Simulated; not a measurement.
Crystal: YN.

```xyz
2
Lattice="3.3549 0.0000 0.0000 -1.6774 2.9054 0.0000 0.0000 0.0000 3.0527" Properties=species:S:1:pos:R:3 pbc="T T T"
Y     1.6775    0.9685    0.0000
N     0.0000    1.9370    1.5264
```

The cell was built by a generator and needn't be a form met in nature.

```yaml
Program: an electronic-structure code
Task: single point
Functional: PBE
Potentials_or_basis: built-in PAW
Cutoff: "420 eV (not typed: the program's choice for these potentials)"
k_mesh: 9 × 9 × 9
Occupations: fermi-dirac, width 0.05 eV
Spin: no spin polarisation
```

On this cell: pressure 0.0 GPa; largest force under 0.003 eV/Å; band gap on the k mesh 0.12 eV, direct.

The same run follows on a disturbed copy (atoms moved at random, drawn with an rms of 0.05 Å):

```xyz
2
Lattice="3.3549 0.0000 0.0000 -1.6774 2.9054 0.0000 0.0000 0.0000 3.0527" Properties=species:S:1:pos:R:3 pbc="T T T"
Y     1.6848    1.0084    0.0295
N    -0.0074    2.0137    1.5080
```

What does the disturbed cell give?

The energy moves by -0.2 meV/atom; pressure 0.1 GPa; largest force 0.142 eV/Å; band gap on the k mesh 0.53 eV, indirect (least direct gap 0.54 eV).

Forces in eV/Å, atoms in the order of the input:
```
Y   -0.041  0.116  0.071
N    0.041 -0.116 -0.071
```

Stress tensor (GPa, compression positive):
```
 0.20  0.00  0.03
 0.00  0.11 -0.09
 0.03 -0.09  0.07
```

Caveats: odd divisions of the mesh miss points on the zone boundary, where band edges often lie, so the gap on the mesh can be too wide.

A k mesh can miss the band edges.

Of two timed runs behind this (PBE single point; inputs of 2 atoms), the shorter needed 1.7 s of wall time and the longer 5.9 s, on one thread of Intel Xeon at 2.3 GHz. Launch command: `dft run input.yaml --threads 1 --pin off --max-ram 3584MiB --backend cpu --events-out ev --progress --plain --runs-dir out`. The hosts were shared, and the program was a development build.
